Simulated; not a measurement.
Which arrangement of a defect in zincblende BAs is lowest?

Calculated with an electronic-structure code (density functional theory, PAW, plane waves); no spin–orbit coupling unless a column names it. Supercell B30Cu2As32, charge 0, a = 9.536 Å, b = 9.536 Å, c = 9.536 Å, α = 90.00°, β = 90.00°, γ = 90.00°, the single k point (¼, ¼, ¼) without its symmetry partners. All starts hold the same atoms, so total energies compare directly. Each was relaxed with PBEsol in a fixed cell.

Starts (places in fractions of the cell):
- start 1: Cu started on a B site and Cu started on a B site, 3.37 Å apart on the ideal sites at (0.500, 0.500, 0.500; 0.250, 0.250, 0.500)
- start 2: Cu started on a B site and Cu started on a B site, 5.84 Å apart on the ideal sites at (0.500, 0.500, 0.500; 0.250, 0.250, 0.000)
- start 3: Cu started on a B site and Cu started on a B site, 8.26 Å apart on the ideal sites at (0.500, 0.500, 0.500; 0.000, 0.000, 0.000)

Task: Which start is likely to end lowest, and by about how much?

Result: PBEsol: start 3, by 0.12 eV over the next.

```csv
start,PBEsol energy above the lowest (eV),moment (μB; PBEsol),nearest atoms at the end (Å)
start 1,0.12,0.0,"As 2.24, As 2.24, As 2.24, As 2.25"
start 2,0.22,0.0,"As 2.20, As 2.23, As 2.24, As 2.24"
start 3,0.00,0.0,"As 2.19, As 2.23, As 2.23, As 2.23"
```

By PBEsol the Boltzmann weight of the second against the lowest is about 0.2 at 1000 K, before site counts and vibrations. By PBEsol, against the pair started farthest apart (start 3), the nearest (start 1) lies 0.12 eV higher; the far pair isn't yet free of its partner and images.

Nearest atoms count from the first placed atom, else from the first vacant site. Each end is a point of small forces, not tested as a minimum, and a lower structure may exist that no start reached.

Run times: 3 timed runs behind this (PBEsol relaxation; inputs of 64 atoms) took 5 to 8 s of wall time each, on one NVIDIA GB200 GPU, with 8 threads of Arm Neoverse V2. Launch command: `dft run in.yaml --threads 8 --pin off --max-ram 118750MiB --runs-dir r --events-out ev --progress --plain --backend cuda --devices 0, --max-vram 170GiB`. The hosts were shared, so the times are rough. The program was a development build.
